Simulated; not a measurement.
**Relaxation of ThSi2, step by step**

The computed numbers are results of PBE, scalar-relativistic (no spin polarisation) in a plane-wave PAW code at 420 eV, 10×10×10 k-mesh, Gaussian smearing of 0.05 eV; PAW files: the program's generated set soft_2.

The compound is reported in the structure type of the start.

```yaml
crystal:
  lattice:
    - [-2.0799269049, 2.0799269049, 7.2750370469]
    - [2.0799269049, -2.0799269049, 7.2750370469]
    - [2.0799269049, 2.0799269049, -7.2750370469]
  atoms:
    - { symbol: Th, position: [0.0, 0.0, 0.0] }
    - { symbol: Th, position: [0.75, 0.25, 0.5] }
    - { symbol: Si, position: [0.4167564731, 0.4167564731, 0.0] }
    - { symbol: Si, position: [0.1667564731, 0.6667564731, 0.5] }
    - { symbol: Si, position: [0.3332435269, 0.8332435269, 0.5] }
    - { symbol: Si, position: [0.5832435269, 0.5832435269, 0.0] }
basis:
  ecutwfc: 420
  ecutrho_ratio: 4
kpoints:
  mp_grid: { grid: [10, 10, 10] }
hamiltonian:
  xc: pbe
scf:
  occupations: { method: gaussian, width: 0.05 }
output:
  forces: true
  stress: true
  eigenvalues: true
relax:
  f_tol: 0.01
  max_steps: 40
  cell: { stress_tol: 0.1, fix: [volume] }
```

Launched as:
```sh
dft run input.yaml --threads 4 --pin off --max-ram 8192MiB --backend cpu --events-out ev --progress --plain --runs-dir out
```

Positions (Å) and forces (eV/Å) at the first step:

```xyz
6
Lattice="-2.080 2.080 7.275 2.080 -2.080 7.275 2.080 2.080 -7.275" Properties=species:S:1:pos:R:3:forces:R:3 pbc="T T T"
Th    0.000    0.000    0.000    0.000    0.000    0.000
Th    0.000    2.080    3.638    0.000    0.000    0.000
Si    0.000    0.000    6.064    0.000    0.000   -0.008
Si    2.080    0.000    2.426    0.000    0.000   -0.008
Si    2.080    0.000    4.849    0.000    0.000    0.008
Si    0.000    0.000    8.486    0.000    0.000    0.008
```

Question: Where does the relaxation end?

Answer: After 3 further evaluations the energy is 0.0 meV/atom lower and the largest force component 0.001 eV/Å; space group I4_1/amd. The volume was held, and the pressure there is -2.0 GPa, so this isn't the equilibrium cell, whose volume is 20.6 against 21.0 Å³/atom here.
```xyz
6
Lattice="-2.078 2.078 7.286 2.078 -2.078 7.286 2.078 2.078 -7.286" Properties=species:S:1:pos:R:3 pbc="T T T"
Th    0.000    0.000    0.000
Th    0.000    2.078    3.643
Si    0.000    0.000    6.073
Si    2.078    0.000    2.430
Si    2.078    0.000    4.856
Si    0.000    0.000    8.500
```

The course:

```csv
step,E − E(end) (meV/atom),largest force component (eV/Å),P (GPa),a (Å),b (Å),c (Å),accepted
1,0.02,0.008,-2.03,7.847,7.847,7.847,yes
2,0.00,0.010,-2.02,7.855,7.855,7.855,yes
3,0.00,0.001,-2.02,7.857,7.857,7.857,yes
4,0.00,0.001,-2.02,7.857,7.857,7.857,yes
```

Late in the path the plane-wave basis is renewed for the changed cell, which shifts energy and pressure at the same geometry (Pulay error), so rows before the renewal hold an offset.

Step 2 in full:

```xyz
6
Lattice="-2.079 2.079 7.284 2.079 -2.079 7.284 2.079 2.079 -7.284" Properties=species:S:1:pos:R:3:forces:R:3 pbc="T T T"
Th    0.000    0.000    0.000    0.000    0.000    0.000
Th    0.000    2.079    3.642    0.000    0.000    0.000
Si    0.000    0.000    6.072    0.000    0.000   -0.010
Si    2.079    0.000    2.430    0.000    0.000   -0.010
Si    2.079    0.000    4.854    0.000    0.000    0.010
Si    0.000    0.000    8.496    0.000    0.000    0.010
```

Cost: 26 s on 4 threads of Arm Neoverse V1, on a shared host, peak memory 0.65 GiB.

No spin–orbit coupling, a notable omission for heavy elements.
